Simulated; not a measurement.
**YGe in the CrB-type structure**

Computed with an electronic-structure code (plane waves, PAW, 420 eV cutoff): PBE, scalar-relativistic, no spin polarisation, Γ-centred 10×10×8 mesh, 0.05 eV Gaussian smearing; PAW files: the program's generated set soft_2.

```cif
data_structure
_symmetry_space_group_name_H-M 'P 1'
_symmetry_Int_Tables_number 1
_cell_length_a 5.7914
_cell_length_b 5.7914
_cell_length_c 3.9776
_cell_angle_alpha 90.000
_cell_angle_beta 90.000
_cell_angle_gamma 136.606
_cell_volume 91.65
loop_
_atom_site_label
_atom_site_type_symbol
_atom_site_fract_x
_atom_site_fract_y
_atom_site_fract_z
_atom_site_occupancy
Y1 Y 0.86158 0.13842 0.25000 1
Y2 Y 0.13842 0.86158 0.75000 1
Ge1 Ge 0.58525 0.41475 0.25000 1
Ge2 Ge 0.41475 0.58525 0.75000 1
```

The structure was built from a prototype; whether the compound forms in it isn't claimed.

The geometry was relaxed with PBE and stays fixed; the gap of the first row includes a band path, the others are on their meshes. A negative pressure means that the level wants a smaller cell.

```tsv
level	k-mesh	gap (eV)	P (GPa)	rough cost (core-min)
PBE	10×10×8	metal	0.0	–
```

Q: And under LDA (10×10×8): gap, pressure?

A: Gap zero (metallic), pressure -5.4 GPa; cost about 24 core-seconds.

Q: Give the gap and the pressure for r²SCAN (10×10×8, 500 eV).

A: Gap zero (metallic), pressure -0.6 GPa; cost of the order of 60 core-seconds.

Q: Give the gap and the pressure for PBE with spin–orbit coupling (10×10×8).

A: Gap zero (metallic), pressure 0.0 GPa; cost about 4 core-minutes.

Q: What do the gap and the pressure become under PBEsol (10×10×8)?

A: Gap zero (metallic), pressure -3.2 GPa; cost about 24 core-seconds.

**Reading the ladder.**

To first order a pressure P at this geometry moves the equilibrium volume by ΔV/V ≈ P/B0, with B0 = 78 GPa from PBE's equation of state: r²SCAN −0.62/78.1 = −0.8 %, about 22.7 Å³/atom; PBEsol −3.15/78.1 = −4.0 %, about 22.0 Å³/atom; LDA −5.44/78.1 = −7.0 %, about 21.3 Å³/atom (from 22.91). These are estimates, not relaxations, and those over 6 % overshoot where the cell shrinks, since it stiffens.

The pressures rise from LDA over PBEsol to PBE. The gradient terms favour an uneven density and so weaken the binding; PBEsol's are smaller than PBE's, and LDA has none.

Pressures are a third of the stress tensor's trace; costs are rough, on shared cores (Arm Neoverse V2).
